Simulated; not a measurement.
# O started in the widest void in rocksalt MgS, 65 atoms, charge 0

All numbers come from an electronic-structure code (PAW, plane waves, no spin–orbit coupling) at the single k point (¼, ¼, ¼) without its symmetry partners. The atoms were relaxed with PBEsol in a fixed cell; other functionals are single points on those atoms unless said otherwise. The valence top and gap of the host come from its small cell on a dense mesh, with the band extrema sought between the mesh points, lined up by the mean potential, PBEsol gap 2.73 eV, HSE06 gap 3.83 eV.

Cell: a = 10.364 Å, b = 10.364 Å, c = 10.364 Å, α = 90.00°, β = 90.00°, γ = 90.00°.

Nearest atoms after relaxation, from the placed atom (for vacancies from the middle of the vacant sites): S at 1.68 Å, Mg at 2.08 Å, Mg at 2.09 Å, Mg at 2.10 Å, S at 3.00 Å, S at 3.00 Å, S at 3.02 Å, Mg at 3.46 Å.

Chemical potentials μ are those of reference phases of the elements at zero temperature by the same functional (the usual solids, diamond for C, grey Sn, and the molecules H2, N2, O2, F2, Cl2, Br2 and S8).

| functional | E(defect) − E(host) − Σ nμ + q·E_VBM (eV) | monopole (eV) | alignment (eV) | formation energy at E_F = VBM (eV) | moment (μB) | wall time, shared host |
| --- | --- | --- | --- | --- | --- | --- |
| PBEsol | -0.87 | 0.00 | 0.00 | -0.87 | 0 (no spin) | 7 s on NVIDIA GB200 (relaxation) |
| HSE06 | -0.57 | 0.00 | 0.00 | -0.57 | 0 (no spin) | 15 s on NVIDIA GB200 |

HSE06 one-electron levels near the gap (the ten most localised at most), from the host's valence top:

```
level (eV)  spin  filling  atoms sharing it  element of the atom with most weight
     -0.28  both     2.00              27.4                                spread
     -0.25  both     2.00              15.9                                     S
     -0.12  both     2.00              31.2                                spread
     -0.11  both     2.00              30.5                                spread
```

All elements are taken at their own reference at once; growth conditions shift these energies, within the limits that competing phases set.

One k point and a cell of this size can leave errors of several tenths of an eV in such numbers.
